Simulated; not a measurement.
Computed with an electronic-structure code (plane waves, PAW, 420 eV cutoff): LDA, scalar-relativistic, no spin polarisation, Γ-centred 10×10×4 mesh, 0.05 eV Gaussian smearing. The datasets are the program's generated set soft_2.

A crystal of composition XS, relaxed at this level of theory, gives this pattern between 10° and 80°.

Cu Kα1 powder pattern (kinematic, no thermal factors).
2θ (°) (relative intensity): 19.78 (47), 27.69 (28), 29.46 (100), 34.27 (19), 40.19 (12), 41.18 (56), 48.98 (24), 49.50 (10), 53.32 (23), 57.20 (4), 58.20 (16), 58.90 (12), 61.13 (4), 62.04 (3), 65.15 (18), 65.86 (15), 69.25 (4), 72.20 (3), 78.57 (3), 79.43 (14)

**Question.** Which lattice and cell does the pattern come from?

**Answer.** Hexagonal, space group P6_3mc (No. 186), a = 3.717 Å, b = 3.717 Å, c = 8.969 Å, α = 90.00°, β = 90.00°, γ = 120.00°. The line positions fix the lattice at most, not the space group, and lines under 1 % of the strongest aren't listed; this is the group of the computed cell.

The calculation on XS, where X is one element, gave:

| Property | Result |
| --- | --- |
| Band gap | zero (metallic) |
| Density of states at the Fermi level | about 1 states/(eV·atom) |
| f electrons (orthogonalised atomic orbitals) | X 0.56 |
| Formation energy from the elements (0 K, uncorrected) | -1.27 eV/atom |
| Bulk modulus (Birch–Murnaghan) | 63 GPa |
| Pressure derivative B0′ | 4.6 |

Sites: X on 2b, S on 2b.

**Question.** Which element is X?
A. Ac
B. Th
C. Ra
D. Pa

**Answer.** B. X is Th, so the compound is ThS.

This is a trial structure; measured cells of the compound in the Crystallography Open Database are in space group Fm-3m (rock salt).

For elements this heavy, spin–orbit coupling would shift levels and gaps; it isn't included here.

Wall-clock times with 4 atoms in the input, where recorded: LDA fixed-volume relaxation (4 runs), 20 to 25 s each; LDA single point, 31 s. They ran on 4 threads of Arm Neoverse N1. Launch command: `dft run input.yaml --threads 4 --pin off --max-ram 4096MiB --backend cpu --events-out ev --progress --plain --runs-dir out`. Each time covers all that its run computed. The hosts were shared with other jobs. The program was a development build.
